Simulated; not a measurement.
What a trial cell of Si₄C₃ relaxes into

Theory: DFT PBE, scalar-relativistic, plane waves, PAW. Cutoff 420 eV, Gaussian smearing, Γ-centred meshes. Cell and atoms relax first on a coarse mesh, the cell is then made exact in the group found at 0.06 to 0.08 Å, and last on a converged mesh; the steps can't lower the symmetry of their start. No spin polarisation.

This trial cell of Si₄C₃ was written down by chemical analogy (P6_3/m, No. 176). Its size is a guess.

```cif
data_structure
_symmetry_space_group_name_H-M 'P 1'
_symmetry_Int_Tables_number 1
_cell_length_a 8.2900
_cell_length_b 8.2900
_cell_length_c 3.1700
_cell_angle_alpha 90.000
_cell_angle_beta 90.000
_cell_angle_gamma 120.000
_cell_volume 188.67
loop_
_atom_site_label
_atom_site_type_symbol
_atom_site_fract_x
_atom_site_fract_y
_atom_site_fract_z
_atom_site_occupancy
Si1 Si 0.66667 0.33333 0.75000 1
Si2 Si 0.30000 0.33000 0.75000 1
Si3 Si 0.67000 0.97000 0.75000 1
Si4 Si 0.03000 0.70000 0.75000 1
Si5 Si 0.33333 0.66667 0.25000 1
Si6 Si 0.97000 0.30000 0.25000 1
Si7 Si 0.33000 0.03000 0.25000 1
Si8 Si 0.70000 0.67000 0.25000 1
C1 C 0.40600 0.17400 0.75000 1
C2 C 0.76800 0.59400 0.75000 1
C3 C 0.82600 0.23200 0.75000 1
C4 C 0.23200 0.40600 0.25000 1
C5 C 0.17400 0.76800 0.25000 1
C6 C 0.59400 0.82600 0.25000 1
```

Energies over the elements count from the elements' standard structures at the same level, with no fitted energy shifts.

Question: Where does the relaxation end?

Answer: The symmetry stays P6_3/m (No. 176). The volume per atom shrinks by 5.6 %, from 13.5 to 12.7 Å³. The shortest distance stays 1.89 Å (Si–C). Conventional cell: a = 8.279 Å, c = 3.000 Å. Si on a site of symmetry -6 is surrounded by 3 C at 1.91 Å; around Si on a site of symmetry m lie 3 C at 1.89 Å; C has 4 Si at 1.89–1.91 Å.

```cif
data_structure
_symmetry_space_group_name_H-M 'P6_3/m'
_symmetry_Int_Tables_number 176
_cell_length_a 8.2791
_cell_length_b 8.2791
_cell_length_c 2.9999
_cell_angle_alpha 90.000
_cell_angle_beta 90.000
_cell_angle_gamma 120.000
_cell_volume 178.07
loop_
_atom_site_label
_atom_site_type_symbol
_atom_site_symmetry_multiplicity
_atom_site_Wyckoff_symbol
_atom_site_fract_x
_atom_site_fract_y
_atom_site_fract_z
_atom_site_occupancy
Si1 Si 2 c 0.66667 0.33333 0.75000 1
Si2 Si 6 h 0.34039 0.38013 0.75000 1
C1 C 6 h 0.40031 0.18818 0.75000 1
```

Question: Give its energy and gap.

Answer: The formation energy is +0.33 eV/atom. The gap on the 6×6×10 mesh of the 14-atom cell is 0 eV (a metal).

It can't be a ground state, since the elements alone are lower.

The last run used Gaussian smearing of 0.10 eV. The reference form of C is held partly by dispersion forces, which this level lacks. Symmetry constrained the relaxation, so the result can be a saddle point. Another cell of the same search, in P3m1, lies 0.35 eV/atom lower, so this cell isn't the stable form at this level.

Wall time of the runs with 14 atoms in the input, where recorded: PBE single point (2 runs), 37 to 38 s each; PBE cell relaxation (3 runs), 69 s to 3.1 min each. They ran on one thread of Intel Xeon Platinum 8259CL (Skylake/Cascade Lake). Launch command: `dft run input.yaml --threads 1 --pin off --max-ram 2560MiB --backend cpu --events-out ev --progress --plain --runs-dir out`. Each time covers all that its run computed. The hosts were shared, so the times are rough. The program was a development build.
